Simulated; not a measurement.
**Stability checks on a candidate for MoWSe4**

It was reached by relaxing an invented guess, and it needn't be the stable form of this composition.

Theory: DFT PBE, scalar-relativistic, plane waves, PAW. Cutoff 420 eV, Γ-centred 12×12×2 mesh (6-atom cell), Gaussian smearing of 0.02 eV, no spin polarisation.

```xyz
6
Lattice="3.3205 0.0000 0.0000 -1.6602 2.8756 0.0000 0.0000 0.0000 15.7215" Properties=species:S:1:pos:R:3 pbc="T T T"
Mo    0.0000    0.0000    7.8608
W     0.0000    0.0000    0.0000
Se    0.0000    1.9171    1.6781
Se    1.6602    0.9585    6.1921
Se    1.6602    0.9585    9.5294
Se    0.0000    1.9171   14.0435
```

The zero of energy is the elements' standard structures at the same level; no fitted shifts are applied.

Task: These tests were run: energy against the elements; phonons at Γ. What do they show?

Result:

```
                       test                       result
energy against the elements               −0.622 eV/atom
               phonons at Γ  lowest optical mode ≈0 cm⁻¹
```

It fails none of these tests outright. Whether a mixture of other phases lies lower isn't tested here. Phonons away from Γ weren't computed. Undecided within the accuracy: phonons at Γ.

Weakly bound directions are ill-defined at this level, which has no dispersion term. These runs have no spin–orbit coupling, which can matter for W. The reference form of Se is held partly by dispersion forces, which this level lacks. The run for the phonons used a 12×12×2 k mesh.

Wall-clock times with 6 atoms in the input, where recorded: PBE single point, 20 s; PBE cell relaxation (2 runs), 1.7 to 2.4 min each. They ran on one thread of Intel Xeon 6975P-C (Granite Rapids). Launch command: `dft run input.yaml --threads 1 --pin off --max-ram 2560MiB --backend cpu --events-out ev --progress --plain --runs-dir out`. The times give a sense of scale, and aren't a controlled comparison. The hosts were shared, and the program was a development build.
